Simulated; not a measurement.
Input

```yaml
crystal:
  lattice:
    - [5.8672294999, 1.0e-10, 0.0]
    - [-2.93361475, 5.0811697967, 0.0]
    - [0.0, 0.0, 1.2589929199]
  atoms:
    - { symbol: C, position: [0.0, 1.0, 0.0] }
    - { symbol: C, position: [0.3333333333, 0.6666666667, 0.5] }
    - { symbol: C, position: [0.6666666667, 0.3333333333, 0.5] }
hamiltonian:
  xc: r2scan
  pseudopotentials:
    kind: paw
    paw:
      C: "pseudopotentials/C.paw"
basis:
  ecutwfc: 500
  fft_grid_basis: typed
kpoints:
  mp_grid: { grid: [7, 7, 27], shift: [0, 0, 0] }
magnetization:
  spin_polarized: false
scf:
  occupations: { method: fermi_dirac, width: 0.1 }
  lower_state_search: "off"
output:
  stress: true
  write_density: true
  write_potential: true
  elf: true
  volumetric_format: npy
```

Output

```
Engine: dft, x86_64-unknown-linux-gnu
Pseudopotentials: kind: paw
Pseudopotential: C, paw, valence charge 4, recommended cutoff 500 eV (meta_gga) 
Functional definition: r2SCAN
  parameter k0 = 0.174
  parameter k1 = 0.065
  parameter a1 = 4.9479
  exchange = r2scan_x(k0 = k0, k1 = k1, a1 = a1)
  correlation = r2scan_c
Crystal: 3 atoms, lattice volume = 37.534 Å³
Basis set: ecut = 500 eV, 965 PW (Γ), exchange–correlation on 180×180×40 points (64 copies of the dense FFT grid, shifted against one another)
Bands: 10, of which v1, the nominal top of the filled ones, is band 6 counted from 1 (5 counted from 0)
Symmetry: 24 space group operations
Space group: P6/mmm (ITA 191), of the structure as read, at distance tolerance 3.3e-5 Å
k-points: 112 of 1323
Non-local potential: C, projectors of the file, l = 0: 2, l = 1: 2, l = 2: 1
PAW form: soft (Blöchl's): semilocal exchange-correlation on the pseudo side does not see the compensation charge
PAW frozen core: C, regenerated for the run's functional (the file was generated under x = pbe(κ = 0.804, μ = 0.2195149727645171), c = pbe(β = 0.06672455060314922))
PAW one-centre angular grid: C, 302 points (default); XC on 239 of its mesh's 2573 points in the sphere
Initial density: superposition of atomic densities (neutral atoms: chi_scale 0, normalization atom), corrected by the library's trained network
Initial wavefunctions: pseudopotential atomic-orbital guess
Functional: x = r2scan, c = r2scan; τ floored in thin density (d = 2e-4 eV/Å³)
SCF iter   1: F=-751.863650 eV  HF=-751.850832 eV  |F-HF|=1.28e-2  |Δ(HF+E_count)|=         —  Δρ=6.93e-3  dr2=1.28e-2  dr2_τ=6.51e-1  ethr=1.77e-3  ⟨swp⟩=5.3  Hψ=7053  notcnv=0
SCF iter   2: F=-751.864866 eV  HF=-751.865498 eV  |F-HF|=6.31e-4  |Δ(HF+E_count)|=   1.47e-2  Δρ=4.82e-3  dr2=7.08e-3  dr2_τ=2.50e-4  ethr=1.07e-4  ⟨swp⟩=2.2  Hψ=2918  notcnv=0  defer=27
SCF iter   3: F=-751.865881 eV  HF=-751.865738 eV  |F-HF|=1.43e-4  |Δ(HF+E_count)|=   2.41e-4  Δρ=1.68e-3  dr2=4.00e-4  dr2_τ=1.05e-4  ethr=5.90e-5  ⟨swp⟩=2.1  Hψ=1638  notcnv=0  defer=27
SCF iter   4: F=-751.865904 eV  HF=-751.865846 eV  |F-HF|=5.85e-5  |Δ(HF+E_count)|=   1.07e-4  Δρ=8.46e-4  dr2=1.13e-4  dr2_τ=4.93e-6  ethr=3.33e-6  ⟨swp⟩=1.8  Hψ=1352  notcnv=0  defer=27
SCF iter   5: F=-751.865910 eV  HF=-751.865910 eV  |F-HF|=5.16e-7  |Δ(HF+E_count)|=   6.45e-5  Δρ=7.75e-5  dr2=1.40e-6  dr2_τ=3.98e-7  ethr=9.38e-7  ⟨swp⟩=2.0  Hψ=1543  notcnv=0  defer=27
SCF iter   6: F=-751.865910 eV  HF=-751.865910 eV  |F-HF|=3.81e-8  |Δ(HF+E_count)|=   2.49e-8  Δρ=2.71e-5  dr2=1.26e-7  dr2_τ=6.05e-9  ethr=1.17e-8  ⟨swp⟩=2.1  Hψ=1739  notcnv=0  defer=27
SCF iter   7: F=-751.865910 eV  HF=-751.865910 eV  |F-HF|=1.66e-9  |Δ(HF+E_count)|=   1.73e-8  Δρ=7.33e-6  dr2=7.99e-9  dr2_τ=5.57e-10  ethr=8.33e-10  ⟨swp⟩=9.1  Hψ=6984  notcnv=0
the search or the solves at the SCF's close seem to have found levels that the self-consistency loop had missed (the run counts 1). By its estimate they hold under 1e-12 electrons; where the run keeps them, the occupations were computed again with them
SCF 1 converged in 7 iterations: F = -751.865910 eV  dr2 = 7.99e-9
SCF converged after 7 iterations
Free energy (F): -751.865910 eV
Harris-Foulkes:  -751.865910 eV  (|F-HF|=1.66e-9)
Internal energy: -751.847879 eV  (E = F + TS)
E sigma→0 (E₀):  -751.856895 eV
Entropy (-TS):   -0.018031 eV (-6.010 meV/atom)
Fermi energy:    2.610652 eV
--- Per-component energies (eV) ---
  E_band       = -74.534922
  E_kinetic    = 268.307441
  E_local      = -529.224234  (includes V_loc(G=0)·N_el)
  E_nonlocal   = 83.808619
  E_hartree    = 152.212907
  E_xc         = -138.606705
  E_vxc        = -192.335967  (∫ρ·V_xc dr)
  E_paw        = -303.229621  (= ΣΔE_a)
  E_vpaw       = -20.939853  (= ΣTr[D̂ρ^β])
  E_aug_tail   = 0.000013  (compensation charges beyond the density's cutoff)
  E_vtau       = 11.422133  (kinetic-family band-sum trace: ∫τ·v_τ [+ j·A + Jᵃ·Aᵃ] dr)
  E_ewald      = -285.041977
  E_core_change = -0.074321  (= ΣΔE_core)
  E_smearing   = -0.018031  (= −TS)
  E_closure    = 0.000000  (closes the sum)
  Σ components = -751.865910   (vs F -751.865910, Δ=0.00e0)
--- Stress (GPa, compression-positive) ---
        1.772202       0.000000       0.000000
        0.000000       1.772202       0.000000
        0.000000       0.000000      20.835314
  P = ⅓ Tr σ = 8.1266 GPa (81.266 kbar)
--- Band table (eV; the first three rows and the last of 112) ---
  k-point 0: bands = ["-15.2557", "-14.6706", "-14.6705", "-3.6212", "-3.6212", "-3.6211", "-3.6211", "-2.0752", "-2.0752", "8.3868"]
  k-point 1: bands = ["-15.1739", "-14.5938", "-14.5937", "-3.4901", "-3.4901", "-3.4900", "-3.4900", "-1.9455", "-1.9455", "8.4778"]
  k-point 2: bands = ["-14.9298", "-14.3651", "-14.3649", "-3.0972", "-3.0972", "-3.0971", "-3.0971", "-1.5570", "-1.5570", "8.7490"]
  k-point 111: bands = ["-7.0324", "-7.0272", "-7.0239", "12.4841", "12.5722", "12.6108", "14.8711", "15.0181", "15.1186", "15.3098"]
```

Command:

```sh
dft run input.yaml --threads 1 --pin off --max-ram 3584MiB --backend cpu --events-out ev --progress --plain --runs-dir out
```

On 1 thread of Intel(R) Xeon(R) Platinum 8259CL CPU @ 2.50GHz (Skylake/Cascade Lake) (shared host) this took about 13 s of wall time and 13 s of CPU time.
